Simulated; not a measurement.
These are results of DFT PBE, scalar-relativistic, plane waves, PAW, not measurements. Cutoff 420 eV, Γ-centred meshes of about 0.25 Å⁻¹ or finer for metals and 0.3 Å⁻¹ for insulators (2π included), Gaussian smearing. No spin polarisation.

Temperature and zero-point effects are left out.

Two forms of LaH3 were relaxed alike.

1. Space group Fm-3m (No. 225), cubic, a = 5.569 Å. La has 8 H at 2.41 Å and 6 H at 2.78 Å; around H on a site of symmetry -43m lie 4 H at 2.41 Å, 4 La at 2.41 Å and 6 H at 2.78 Å; H on a site of symmetry m-3m has 8 H at 2.41 Å and 6 La at 2.78 Å.

2. Space group P6_3/mmc (No. 194), hexagonal, a = 3.988 Å, c = 7.158 Å. La is surrounded by 3 H at 2.30 Å and 8 H at 2.48–2.55 Å; H on a site of symmetry -6m2 is surrounded by 3 La at 2.30 Å and 6 H at 2.55 Å; around H on a site of symmetry 3m lie 1 H at 2.21 Å, 4 La at 2.48–2.55 Å and 6 H at 2.55–2.68 Å.

Question: Which would you expect to be lower, and how large is the difference?

Answer: Cell 1 is lower, by 6 meV/atom. Cell 1 has the BiF3 (D0_3) type, space group Fm-3m (No. 225), 10.8 Å³/atom and no gap on its mesh; cell 2 has the anti-Na3As type, space group P6_3/mmc (No. 194), 12.3 Å³/atom and a gap of 0.57 eV. Counting H atoms around La (those within 1.25 times the shortest such distance or 1.15 times the sum of covalent radii, 1.27 where that leaves under three; a plus sign parts nearer from farther groups), cell 1 has La 8+6 and cell 2 has La 11. The denser one is the lower, and pressure would at first widen the difference. Both come from trial cells of a structure search.

Kohn–Sham gaps at this level usually fall short of measured ones. The zero gap of Fm-3m may come from the functional, which often closes small gaps. With hydrogen, zero-point motion can shift such differences by 10 meV/atom or more. Cell 1 has imaginary phonons (to 230i cm⁻¹), so it is a saddle point at this level. A kick in its own cell came back all the same. With atoms moved at random, cell 2 came back.

Wall-clock times, where recorded: PBE cell relaxation (2 runs, 4 to 8 atoms), 2.5 to 24 s each on one thread; PBE phonon run, 30 s on 3 threads. They ran on Intel Xeon 6975P-C (Granite Rapids). Launch command of the longest: `dft run input.yaml --threads 3 --pin off --max-ram 7680MiB --backend cpu --events-out ev --progress --plain --runs-dir out`. This isn't a like-for-like benchmark. The hosts were shared with other jobs. The program was a development build.
